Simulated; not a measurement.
Zn2SeS as one 4-atom ordering (R3m) on the zincblende lattice (r2SCAN geometry), in the program:

```cif
data_structure
_symmetry_space_group_name_H-M 'P 1'
_symmetry_Int_Tables_number 1
_cell_length_a 6.7740
_cell_length_b 6.7740
_cell_length_c 6.7740
_cell_angle_alpha 33.529
_cell_angle_beta 33.529
_cell_angle_gamma 33.529
_cell_volume 84.47
loop_
_atom_site_label
_atom_site_type_symbol
_atom_site_fract_x
_atom_site_fract_y
_atom_site_fract_z
_atom_site_occupancy
S1 S 0.99961 0.99961 0.99961 1
Se1 Se 0.50056 0.50056 0.50056 1
Zn1 Zn 0.62861 0.62861 0.62861 1
Zn2 Zn 0.12123 0.12123 0.12123 1
```

G0W0@r2SCAN with 317 empty bands, a screening cutoff of 140 eV and a 4×4×4 mesh (PAW, contour deformation) gives 2.854 eV over the mesh points, from an r2SCAN gap of 2.029 eV; it sums over 340 bands with 325 plane waves in the screening and a wave cutoff of 500 eV. G0W0 values are finite-basis, finite-mesh values. Simulation only: spin-unpolarised, and no claim that this is the phase found in nature.

**Question.** Estimate the gap with starting point LDA, with them a wave cutoff of 420 eV.

**Answer.** 2.456 eV (-0.398 eV), from a Kohn-Sham gap of 1.231 eV.

**Question.** Another run gave a Kohn-Sham gap of 2.029 eV and a G0W0 gap of 2.820 eV, summing over 340 bands with 325 plane waves in the screening and a wave cutoff of 500 eV. What was changed?

**Answer.** Frequency model Godby-Needs pole. Only the quasiparticle gap differs.

The runs are scalar-relativistic, without spin-orbit coupling.

With a shallow d shell on the cation, G0W0 converges slowly in bands and cutoff, so these values are in doubt.

Time and hardware: 3 timed runs behind this (inputs of 4 atoms) needed 6.7 to 8.3 min of wall time each, on 2 threads of Arm Neoverse V1. Launch command: `dft run input.yaml --threads 2 --pin off --max-ram 3686MiB --backend cpu --events-out ev --progress --plain --runs-dir out`. The hosts were shared with other jobs. The program was a development build.
